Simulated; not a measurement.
## ZrAu$_{3}$: reading a single point

```yaml
crystal:
  lattice:
    - [5.10918, 0.00000, 0.00000]
    - [0.00000, 3.40312, 0.00000]
    - [-1.20820, 0.00000, 8.67367]
  atoms:
    - { symbol: Au, position: [0.76355, 0.25000, 0.55515] }
    - { symbol: Au, position: [0.23645, 0.75000, 0.44485] }
    - { symbol: Au, position: [0.43267, 0.25000, 0.16749] }
    - { symbol: Au, position: [0.56733, 0.75000, 0.83251] }
    - { symbol: Au, position: [0.90477, 0.25000, 0.16096] }
    - { symbol: Au, position: [0.09523, 0.75000, 0.83904] }
    - { symbol: Zr, position: [0.28825, 0.25000, 0.66571] }
    - { symbol: Zr, position: [0.71175, 0.75000, 0.33429] }
```

The numbers come from plane-wave PAW DFT: PBEsol, no spin polarisation, 420 eV, 6×8×4 Γ-centred k points, fermi-dirac occupations (width 0.1 eV). Nothing was relaxed.

**Charges.** Bader charges in e: Zr +1.72, Au -0.78 to -0.45. In the mean Zr gives up most and Au takes most.
**Stress.** The pressure is 26.7 GPa (compression positive), so with the atoms held at these fractions the cell would first expand; the forces are large, so a full relaxation may end otherwise. The principal stresses 22.2, 25.5, 32.4 GPa differ, so its shape would change too.
**Forces.** The largest is on Au3 (and as large on other atoms): 5.66 eV/Å, components (-5.09, 0.00, -2.46). It makes 153° with the line to a nearest neighbour, Au5 at 2.42 Å, pointing away from it.
**Contacts.** Au–Au at 2.42 Å: least valence density 0.72 e/Å³ and ELF 0.29 there. Au–Zr at 2.55 Å: least valence density 0.50 e/Å³ and ELF 0.25 there. These are pseudo-fields; inside the PAW spheres they differ from the all-electron ones.
**Electronic structure.** It is a metal, with about 3.8 states/eV a cell as the mean within 0.25 eV of the Fermi level, mostly Zr d (47 %) and Au d (16 %).
**Formation energy.** 0.26 eV an atom against the elements' usual phases (free molecules for gases, crystals otherwise, with no correction for O₂ or N₂), so at this geometry it isn't bound against them. Relaxing would lower it.

Origin: a known structure type with other elements, at an estimated volume, so it need not be a known compound. Caveats: atoms or cell far from equilibrium.

Timing: the run behind this (8 atoms in its input) needed 3.6 min (wall time) on one thread (processor not recorded). The program was a development build.
